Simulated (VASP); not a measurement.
# Nb (Fd-3m) in VASP: single point with PBE

Aim: the single point of Nb with PBE.

Program: VASP 6.6.1. These are calculated values, not measurements. Logs are shortened: lines on timing, memory, paths and dates and some standing lists are left out, and cuts for length are marked.

## (1) The undisturbed crystal

It takes space group Fd-3m (No. 227, cubic). Conventional cell: a = 5.913 Å, b = 5.913 Å, c = 5.913 Å, α = 90.00°, β = 90.00°, γ = 90.00°. Nb (site symmetry -43m) has 4 Nb at 2.56 Å as nearest neighbours.

This isn't the form of Nb at room conditions, which is bcc.

## (2) Single point, PBE (volume scaled by 0.97)

Contents of INCAR:

```
SYSTEM = Nb
ALGO = Normal ; EDIFF = 1E-6
ENCUT = 520 ; GGA = PE
ISIF = 2 ; ISMEAR = -1
LASPH = .TRUE. ; LCHARG = .TRUE.
LELF = .TRUE. ; LREAL = .FALSE.
LVHAR = .TRUE. ; LWAVE = .FALSE.
NBANDS = 20 ; NELM = 100
PREC = Accurate ; SIGMA = 0.08
```

Contents of KPOINTS:

```
k-points
0
G
  11 11 11
  0 0 0
```

Contents of POSCAR:

```
Nb
1.0
    0.0000000000      2.9263963559      2.9263963559
    2.9263963559      0.0000000000      2.9263963559
    2.9263963559      2.9263963559      0.0000000000
Nb
2
Direct
    0.0000000000      0.0000000000      0.0000000000
    0.2500000000      0.2500000000      0.2500000000
```

Potentials or basis: VASP PAW PBE potentials, release 64 (Nb_sv).

Command:

```
$ cat potpaw_PBE.64/Nb_sv/POTCAR > POTCAR
$ mpirun -np 1 vasp_std > vasp.out
```

OUTCAR:

```text
SYSTEM = Nb
   EDIFF = 1E-6
   ENCUT = 520
   GGA = PE
   ISIF = 2
   ISMEAR = -1
   LASPH = .TRUE.
   LREAL = .FALSE.
   NELM = 100
   PREC = Accurate

 ion  position               nearest neighbor table
   1  0.000  0.000  0.000-   2 2.53   2 2.53   2 2.53   2 2.53
   2  0.250  0.250  0.250-   1 2.53   1 2.53   1 2.53   1 2.53

  LATTYP: Found a face centered cubic cell.
 ALAT       =     5.8527927118

  Lattice vectors:

 A1 = (   0.0000000000,   2.9263963559,   2.9263963559)
 A2 = (   2.9263963559,   0.0000000000,   2.9263963559)
 A3 = (   2.9263963559,   2.9263963559,   0.0000000000)

Analysis of symmetry for initial positions (statically):
=====================================================================
 Subroutine PRICEL returns:
 Original cell was already a primitive cell.

 Routine SETGRP: Setting up the symmetry group for a
 face centered cubic supercell.

 Subroutine GETGRP returns: Found 48 space group operations
 (whereof 24 operations were pure point group operations)
 out of a pool of 48 trial point group operations.

The static configuration has the point symmetry T_d .
 The point group associated with its full space group is O_h .

Analysis of symmetry for dynamics (positions and initial velocities):
=====================================================================
 Subroutine PRICEL returns:
 Original cell was already a primitive cell.

 Routine SETGRP: Setting up the symmetry group for a
 face centered cubic supercell.

 Subroutine GETGRP returns: Found 48 space group operations
 (whereof 24 operations were pure point group operations)
 out of a pool of 48 trial point group operations.

The dynamic configuration has the point symmetry T_d .
 The point group associated with its full space group is O_h .

 Subroutine INISYM returns: Found 48 space group operations
 (whereof 24 operations are pure point group operations),
 and found     1 'primitive' translations

----------------------------------------------------------------------------------------

                                     Primitive cell

  volume of cell :      50.1221

  direct lattice vectors                    reciprocal lattice vectors
     0.000000000  2.926396356  2.926396356    -0.170858605  0.170858605  0.170858605
     2.926396356  0.000000000  2.926396356     0.170858605 -0.170858605  0.170858605
     2.926396356  2.926396356  0.000000000     0.170858605  0.170858605 -0.170858605

  length of vectors
     4.138549415  4.138549415  4.138549415     0.295935785  0.295935785  0.295935785

  position of ions in fractional coordinates (direct lattice)
     0.000000000  0.000000000  0.000000000
     0.250000000  0.250000000  0.250000000

  ion indices of the primitive-cell ions
   primitive index   ion index
                 1           1
                 2           2

----------------------------------------------------------------------------------------

 KPOINTS: k-points

Automatic generation of k-mesh.
 Grid dimensions read from file:
 generate k-points for:   11   11   11

 Generating k-lattice:

  Cartesian coordinates                     Fractional coordinates (reciprocal lattice)
    -0.015532600  0.015532600  0.015532600     0.090909091  0.000000000  0.000000000
     0.015532600 -0.015532600  0.015532600     0.000000000  0.090909091  0.000000000
     0.015532600  0.015532600 -0.015532600     0.000000000  0.000000000  0.090909091

  Length of vectors
     0.026903253  0.026903253  0.026903253

  Shift w.r.t. Gamma in fractional coordinates (k-lattice)
     0.000000000  0.000000000  0.000000000

 Subroutine IBZKPT returns following result:
 ===========================================

 Found     56 irreducible k-points:

 Following reciprocal coordinates:
            Coordinates               Weight
  0.000000  0.000000  0.000000      1.000000
  0.090909  0.000000  0.000000      8.000000
  0.181818  0.000000  0.000000      8.000000
  0.272727  0.000000  0.000000      8.000000
  0.363636  0.000000  0.000000      8.000000
  0.454545  0.000000  0.000000      8.000000
[... 16 lines left out ...]
 -0.272727  0.181818  0.000000     24.000000
 -0.181818  0.181818  0.000000     12.000000
 [... further k-points ...]
   k-points           NKPTS =     56   k-points in BZ     NKDIM =     56   number of bands    NBANDS=     20
   number of dos      NEDOS =    301   number of ions     NIONS =      2
   total plane-waves  NPLWV =  32768
   dimension x,y,z NGX =    32 NGY =   32 NGZ =   32
   dimension x,y,z NGXF=    64 NGYF=   64 NGZF=   64
   ions per type =               2
   NGX,Y,Z   is equivalent  to a cutoff of  12.85, 12.85, 12.85 a.u.
   NGXF,Y,Z  is equivalent  to a cutoff of  25.71, 25.71, 25.71 a.u.
 SYSTEM =  Nb
   PREC   = accura    normal or accurate (medium, high low for compatibility)
   ISTART =      0    job   : 0-new  1-cont  2-samecut
   ICHARG =      2    charge: 1-file 2-atom 10-const
   ISPIN  =      1    spin polarized calculation?
   LNONCOLLINEAR =      F non collinear calculations
   LSORBIT =      F    spin-orbit coupling
   LASPH  =      T    aspherical Exc in radial PAW
   ENCUT  =  520.0 eV  38.22 Ry    6.18 a.u.   7.69  7.69  7.69*2*pi/ulx,y,z
   NELM   =    100;   NELMIN=  2; NELMDL= -5     # of ELM steps
   EDIFF  = 0.1E-05   stopping-criterion for ELM
   LREAL  =      F    real-space projection
   EDIFFG = 0.1E-04   stopping-criterion for IOM
   NSW    =      0    number of steps for IOM
   IBRION =     -1    ionic relax: 0-MD 1-quasi-New 2-CG
   NFREE  =      0    steps in history (QN), initial steepest desc. (CG)
   ISIF   =      2    stress and relaxation
   ISYM   =      2    0-nonsym 1-usesym 2-fastsym
   POTIM  = 0.5000    time-step for ionic-motion
   TEBEG  =    0.0;   TEEND  =   0.0 temperature during run
   PSTRESS=    0.0 pullay stress
   NELECT =      26.0000    total number of electrons
   NUPDOWN=      -1.0000    fix difference up-down
   EMIN   =  10.00;   EMAX   =-10.00  energy-range for DOS
   EFERMI =   0.00;   METHOD = LEGACY
   ISMEAR =    -1;   SIGMA  =   0.08  broadening in eV -4-tet -1-fermi 0-gaus
   EFERMI_NEDOS =   21; number of points for ismear=-14 and -15
   IALGO  =     38    algorithm
   IMIX   =      4    mixing-type and parameters
     AMIX     =   0.40;   BMIX     =  1.00
     AMIX_MAG =   1.60;   BMIX_MAG =  1.00
  volume/ion in A,a.u.               =      25.06       169.12
  Fermi-wavevector in a.u.,A,eV,Ry     =   1.315395  2.485736 23.541665  1.730264
  Thomas-Fermi vector in A             =   2.445580
   LORBIT       =      0    0 simple, 1 ext, 2 COOP (PROOUT), +10 PAW based schemes
   GGA     = PE    functional components
   LHFCALC =     F    Hartree Fock is set to
   AEXX    =    0.0000 exact exchange contribution
   IVDW    =     0    specifies the selected vdW correction
   LEPSILON=     F    determine dielectric tensor
   LRPA    =     F    only Hartree local field effects (RPA)
 non-spin polarized calculation
  energy-cutoff  :      520.00
  volume of cell :       50.12
 maximum number of plane-waves:      1363
   NGX = 15   NGY = 15   NGZ = 15

 number of electron      26.0000003 magnetization

 Free energy of the ion-electron system (eV)
  ---------------------------------------------------
  ext. energy  EPLUGINS =         0.00000000
  ---------------------------------------------------
  free energy    TOTEN  =       -15.37932698 eV

  energy without entropy =      -15.30820530  energy(sigma->0) =      -15.34376614

 E-fermi :   7.0117     XC(G=0): -10.4544

 val. band max:        7.0109454549   @ k =  -0.4545   0.4545   0.0909
 cond. band min:       7.0267952670   @ k =  -0.4545   0.1818   0.0000
 fundamental gap:      0.0158498121
 Fermi energy:         7.0116529744

 k-point     1 :       0.0000    0.0000    0.0000
  band No.  band energies     occupation
      1     -47.5080      2.00000
      2     -46.7566      2.00000
      3     -23.9222      2.00000
      4     -23.9222      2.00000
      5     -23.9222      2.00000
      6     -22.7240      2.00000
[... 12 lines left out ...]
     19      12.3950      0.00000
     20      17.6130      0.00000

 k-point     2 :       0.0909    0.0000    0.0000
  band No.  band energies     occupation
      1     -47.4971      2.00000
      2     -46.7684      2.00000
      3     -23.9350      2.00000
      4     -23.9350      2.00000
      5     -23.9220      2.00000
      6     -22.7240      2.00000
[... 12 lines left out ...]
     19      12.3696      0.00000
     20      17.0753      0.00000

 k-point     3 :       0.1818    0.0000    0.0000
  band No.  band energies     occupation
      1     -47.4658      2.00000
      2     -46.8020      2.00000
      3     -23.9678      2.00000
      4     -23.9678      2.00000
      5     -23.9221      2.00000
      6     -22.7233      2.00000
[... 12 lines left out ...]
     19      12.2842      0.00000
     20      16.6145      0.00000

 k-point     4 :       0.2727    0.0000    0.0000
  band No.  band energies     occupation
      1     -47.4194      2.00000
      2     -46.8516      2.00000
      3     -24.0082      2.00000
      4     -24.0082      2.00000
      5     -23.9236      2.00000
      6     -22.7207      2.00000
[... 12 lines left out ...]
     19      12.1143      0.00000
     20      15.4243      0.00000

 k-point     5 :       0.3636    0.0000    0.0000
  band No.  band energies     occupation
      1     -47.3681      2.00000
      2     -46.9057      2.00000
      3     -24.0432      2.00000
      4     -24.0432      2.00000
      5     -23.9263      2.00000
      6     -22.7166      2.00000
[... 12 lines left out ...]
     19      11.8447      0.00000
     20      13.5782      0.00000

 k-point     6 :       0.4545    0.0000    0.0000
  band No.  band energies     occupation
      1     -47.3310      2.00000
      2     -46.9445      2.00000
      3     -24.0631      2.00000
      4     -24.0631      2.00000
      5     -23.9286      2.00000
      6     -22.7135      2.00000
[... 12 lines left out ...]
     19      11.5580      0.00000
     20      12.3570      0.00000

 k-point     7 :       0.0909    0.0909    0.0000
  band No.  band energies     occupation
      1     -47.4933      2.00000
      2     -46.7724      2.00000
      3     -23.9504      2.00000
      4     -23.9504      2.00000
      5     -23.8979      2.00000
      6     -22.7499      2.00000
[... 12 lines left out ...]
     19      12.5100      0.00000
     20      16.9496      0.00000
[... 277 lines left out ...]
 k-point    20 :       0.4545    0.1818    0.0000
  band No.  band energies     occupation
      1     -47.3146      2.00000
      2     -46.9616      2.00000
      3     -24.1598      2.00000
      4     -24.1104      2.00000
      5     -23.7260      2.00000
      6     -22.9166      2.00000
[... 12 lines left out ...]
     19      12.0619      0.00000
     20      12.9743      0.00000

 k-point    21 :      -0.4545    0.1818    0.0000
  band No.  band energies     occupation
      1     -47.2872      2.00000
      2     -46.9898      2.00000
      3     -24.1862      2.00000
      4     -24.1066      2.00000
      5     -23.7223      2.00000
      6     -22.9157      2.00000
[... 12 lines left out ...]
     19      11.7202      0.00000
     20      12.2132      0.00000

 k-point    22 :      -0.3636    0.1818    0.0000
  band No.  band energies     occupation
      1     -47.3040      2.00000
      2     -46.9725      2.00000
      3     -24.1859      2.00000
      4     -24.0833      2.00000
      5     -23.7433      2.00000
      6     -22.8933      2.00000
[... 12 lines left out ...]
     19      12.2519      0.00000
     20      12.7386      0.00000

 k-point    23 :      -0.2727    0.1818    0.0000
  band No.  band energies     occupation
      1     -47.3507      2.00000
      2     -46.9239      2.00000
      3     -24.1564      2.00000
      4     -24.0463      2.00000
      5     -23.7848      2.00000
      6     -22.8535      2.00000
[... 12 lines left out ...]
     19      12.5470      0.00000
     20      14.1885      0.00000

 k-point    24 :      -0.1818    0.1818    0.0000
  band No.  band energies     occupation
      1     -47.4017      2.00000
      2     -46.8703      2.00000
      3     -24.1014      2.00000
      4     -24.0061      2.00000
      5     -23.8370      2.00000
      6     -22.8046      2.00000
[... 12 lines left out ...]
     19      12.6181      0.00000
     20      15.9849      0.00000

 [... further k-points ...]
[... 5 lines left out ...]
  --------------------------------------------------------------------------------------
  -------------------------------------------------------------------------------------
  Total        0.6611134      0.6611134      0.6611134      0.0000000      0.0000000      0.0000000
  in kB       21.1328039     21.1328039     21.1328039      0.0000000      0.0000000      0.0000000
  external PRESSURE =      21.1328039 kB  Pullay stress =       0.0000000 kB

 VOLUME and BASIS-vectors are now :
 -----------------------------------------------------------------------------
  energy-cutoff  :      520.00
  volume of cell :       50.12
      direct lattice vectors                 reciprocal lattice vectors
     0.000000000  2.926396356  2.926396356    -0.170858605  0.170858605  0.170858605
     2.926396356  0.000000000  2.926396356     0.170858605 -0.170858605  0.170858605
     2.926396356  2.926396356  0.000000000     0.170858605  0.170858605 -0.170858605

 POSITION                                       TOTAL-FORCE (eV/Angst)
 -----------------------------------------------------------------------------------
      0.00000      0.00000      0.00000         0.000000      0.000000     -0.000000
      1.46320      1.46320      1.46320        -0.000000     -0.000000      0.000000
 -----------------------------------------------------------------------------------
    total drift:                               -0.000000      0.000000      0.000000

  FREE ENERGIE OF THE ION-ELECTRON SYSTEM (eV)
  ---------------------------------------------------
  free  energy   TOTEN  =       -15.3793269809 eV

  energy  without entropy=      -15.3082053019  energy(sigma->0) =      -15.34376614
```

Run time: 33 s. Hardware: 1 thread of AMD EPYC 9R45 (Zen 5), shared host; peak memory 0.16 GiB.

Results:

* Free energy: -15.3793 eV
* Pressure: 2.1 GPa
* Band gap on the k mesh: none (metal or under the smearing width)
